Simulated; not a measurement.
Level of theory: DFT PBE, scalar-relativistic, plane waves, PAW. All cells share a 420 eV cutoff and Γ-centred k meshes spaced at most about 0.3 Å⁻¹ (about 0.25 or finer for metals, 2π included). Spin is collinear in cells that carry moments; the others ran without spin or lost their moments.

These are static total energies at zero pressure.

Problem. Order these relaxed structures of InRuF4 by energy, lowest first, with the energy over the lowest of them.
1. (parallel moments up to 0.4 μB) Space group Pmmm (No. 47), orthorhombic, a = 3.185 Å, b = 4.220 Å, c = 7.843 Å. In has 2 F at 2.11 Å and 2 F at 2.62 Å; Ru is surrounded by 6 F at 2.06–2.11 Å; around F on a site of symmetry mm2 lie 2 Ru at 2.06 Å; around F on a site of symmetry mmm lie 2 Ru at 2.11 Å; 1 more site not described.
2. (no moments) Space group I4/mcm (No. 140), tetragonal, a = 5.407 Å, c = 13.425 Å. In has 8 F at 3.03 Å (long against the sum of covalent radii); Ru is surrounded by 6 F at 1.99–2.01 Å; around F on a site of symmetry 4 lie 1 Ru at 1.99 Å, 5 F at 2.73–2.83 Å and 4 In at 3.03 Å; F on a site of symmetry m2m has 2 Ru at 2.01 Å.
3. (parallel moments up to 1.7 μB) Space group I4/mcm (No. 140), tetragonal, a = 6.443 Å, c = 11.574 Å. Around In lie 8 F at 2.90 Å (long against the sum of covalent radii); around Ru lie 4 F at 1.92 Å; F is surrounded by 1 Ru at 1.92 Å, 2 F at 2.71–2.72 Å and 2 In at 2.90 Å.
4. (parallel moments up to 0.6 μB) Space group I4/mcm (No. 140), tetragonal, a = 5.420 Å, c = 13.423 Å. In is surrounded by 8 F at 3.03 Å (long against the sum of covalent radii); around Ru lie 6 F at 1.99–2.01 Å; around F on a site of symmetry 4 lie 1 Ru at 1.99 Å, 5 F at 2.73–2.83 Å and 4 In at 3.03 Å; F on a site of symmetry m2m is surrounded by 2 Ru at 2.01 Å.

Solution. 4 (0 meV/atom), 2 (16 meV/atom), 3 (49 meV/atom), 1 (140 meV/atom). Counting F atoms around In and Ru (those within 1.25 times the shortest such distance or 1.15 times the sum of covalent radii, 1.27 where that leaves under three; a plus sign parts nearer from farther groups; the shortest distance is added where it exceeds 1.18 times the sum of covalent radii): cell 4 has In 8+4 from 3.0 Å, Ru 6; cell 2 has In 8+4 from 3.0 Å, Ru 6; cell 3 has In 8 from 2.9 Å, Ru 4; cell 1 has In 2+2, Ru 6. All come from invented guesses.

For metals, differences of a few meV/atom aren't resolved. Weakly bound directions are ill-defined at this level, which has no dispersion term (I4/mcm at 16.4 Å³/atom, I4/mcm at 20.0 Å³/atom, Pmmm), and this can change margins and order among such cells. Another magnetic order may lie lower. Cells relaxed within their symmetry can be saddle points. Some structure types and database cells were kept out of the candidates from the start, so a known form may be missing.
